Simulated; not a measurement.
**Molecular dynamics of BN**

Input file:

```yaml
accuracy: low
crystal:
  lattice:
    - [7.53, 0.0, 0.0]
    - [-3.765, 6.521171, 0.0]
    - [0.0, 0.0, 12.0]
  atoms:
    - { symbol: B, position: [-0.00168978, -0.00020764, 0.08014637] }
    - { symbol: "N", position: [0.21995711, 0.12386168, 0.08066184] }
    - { symbol: B, position: [-0.00011063, 0.32968679, 0.08234476] }
    - { symbol: "N", position: [0.22651136, 0.45081486, 0.08582179] }
    - { symbol: B, position: [-0.00058036, 0.66592536, 0.08322469] }
    - { symbol: "N", position: [0.22505376, 0.79011944, 0.08138629] }
    - { symbol: B, position: [0.33122772, 0.01265428, 0.08331835] }
    - { symbol: "N", position: [0.5485843, 0.10322491, 0.08763867] }
    - { symbol: B, position: [0.33781848, 0.34183116, 0.08509112] }
    - { symbol: "N", position: [0.55752625, 0.43933376, 0.08179845] }
    - { symbol: B, position: [0.33185386, 0.67290684, 0.08279673] }
    - { symbol: "N", position: [0.55470308, 0.77165856, 0.08110102] }
    - { symbol: B, position: [0.66343997, -0.00707349, 0.08148825] }
    - { symbol: "N", position: [0.88943417, 0.10546271, 0.0867336] }
    - { symbol: B, position: [0.66705706, 0.32168971, 0.081626] }
    - { symbol: "N", position: [0.8909113, 0.44056649, 0.08270096] }
    - { symbol: B, position: [0.66363296, 0.65691426, 0.08322924] }
    - { symbol: "N", position: [0.89299161, 0.77933568, 0.08735472] }
basis:
  ecutwfc: 420.0
kpoints:
  mp_grid: { grid: [2, 2, 1] }
hamiltonian:
  xc: lda
scf:
  occupations: { method: fermi_dirac, width: 0.05 }
  lower_state_search: "off"
md:
  timestep: 1
  n_steps: 300
  ensemble: nve
  temperature: 450.0
  initial_velocities: maxwell_boltzmann
  seed: 875152
```

Run as:

```bash
$ dft run input.yaml --threads 1 --pin off --max-ram 3072MiB --backend cpu --events-out ev --progress --plain --runs-dir out
```

It goes on from the last frame of an earlier run, with new velocities.

Output, in part (step lines):

```
md step     0: t =     0.00 fs  T =   450.0 K  F+E_penalty+E_count = -4735.95205504 eV  E_kin = 0.988839 eV  conserved = -4734.96321605 eV  (8 SCF iters)
md step     1: t =     1.00 fs  T =   464.3 K  F+E_penalty+E_count = -4735.98379934 eV  E_kin = 1.020162 eV  conserved = -4734.96363751 eV  (7 SCF iters)
md step     2: t =     2.00 fs  T =   462.1 K  F+E_penalty+E_count = -4735.97882498 eV  E_kin = 1.015345 eV  conserved = -4734.96348031 eV  (8 SCF iters)
md step     3: t =     3.00 fs  T =   444.5 K  F+E_penalty+E_count = -4735.93957958 eV  E_kin = 0.976793 eV  conserved = -4734.96278704 eV  (7 SCF iters)
md step     4: t =     4.00 fs  T =   416.5 K  F+E_penalty+E_count = -4735.87696808 eV  E_kin = 0.915237 eV  conserved = -4734.96173063 eV  (7 SCF iters)
md step     5: t =     5.00 fs  T =   385.5 K  F+E_penalty+E_count = -4735.80765234 eV  E_kin = 0.847089 eV  conserved = -4734.96056311 eV  (4 SCF iters)
md step     6: t =     6.00 fs  T =   359.7 K  F+E_penalty+E_count = -4735.75005855 eV  E_kin = 0.790499 eV  conserved = -4734.95955963 eV  (4 SCF iters)
md step     7: t =     7.00 fs  T =   346.3 K  F+E_penalty+E_count = -4735.72000173 eV  E_kin = 0.761038 eV  conserved = -4734.95896413 eV  (4 SCF iters)
[... lines left out ...]
md step   299: t =   299.00 fs  T =   483.6 K  F+E_penalty+E_count = -4736.02542562 eV  E_kin = 1.062608 eV  conserved = -4734.96281769 eV  (3 SCF iters)
md step   300: t =   300.00 fs  T =   468.8 K  F+E_penalty+E_count = -4735.99254857 eV  E_kin = 1.030092 eV  conserved = -4734.96245638 eV  (7 SCF iters)
```

The steps, from the saved trajectory:

```
time (fs)  T (K)  potential energy less start (eV)  conserved less start (meV/atom)
      0.0    450                             0.000                             0.00
     10.0    402                             0.108                             0.15
     20.0    310                             0.311                             0.22
     30.0    250                             0.440                             0.11
     40.0    384                             0.146                             0.04
     50.0    402                             0.107                             0.09
     60.0    342                             0.239                             0.09
     70.0    376                             0.164                             0.07
     80.0    439                             0.026                             0.09
     90.0    346                             0.231                             0.18
    100.0    276                             0.385                             0.16
    110.0    381                             0.152                             0.06
    120.0    385                             0.143                             0.03
    130.0    264                             0.412                             0.12
    140.0    413                             0.084                             0.11
    150.0    415                             0.081                             0.15
    160.0    430                             0.046                             0.10
    170.0    212                             0.527                             0.19
    180.0    393                             0.127                             0.05
    190.0    408                             0.093                             0.00
    200.0    310                             0.309                             0.10
    210.0    306                             0.320                             0.21
    220.0    401                             0.110                             0.13
    230.0    400                             0.110                             0.06
    240.0    355                             0.211                             0.08
    250.0    407                             0.097                             0.11
    260.0    357                             0.205                             0.10
    270.0    223                             0.502                             0.15
    280.0    330                             0.268                             0.17
    290.0    376                             0.166                             0.18
    300.0    469                            -0.040                             0.04
```

All steps were run. The conserved energy stayed within 0.24 meV per atom of its start (net change 0.042 meV per atom), so the integration is sound. A run of 0.3 ps of so small a system gives no equilibrium averages. Limits of this set-up: slab without dipole correction, low accuracy level.

Mean squared displacements from the first frame to the last, about the centre of mass: B 0.01 Å², N 0.01 Å².

Last frame:

```xyz
18
Lattice="7.5300 0.0000 0.0000 -3.7650 6.5212 0.0000 0.0000 0.0000 12.0000" Properties=species:S:1:pos:R:3
B 0.017 0.049 1.006
N 1.309 0.711 0.983
B -1.263 2.149 0.987
N 0.034 2.838 1.011
B -2.523 4.342 1.000
N -1.248 5.018 1.018
B 2.552 -0.047 0.986
N 3.749 0.743 1.004
B 1.302 2.113 0.930
N 2.504 2.938 1.021
B 0.009 4.267 0.977
N 1.230 5.096 0.949
B 5.005 0.065 1.011
N 6.270 0.733 1.052
B 3.690 2.188 1.008
N 4.982 2.912 0.970
B 2.471 4.392 1.026
N 3.785 5.131 1.046
```

Time of the run: 14 min on 1 thread of Arm Neoverse V2, on a shared host, peak memory 0.63 GiB.
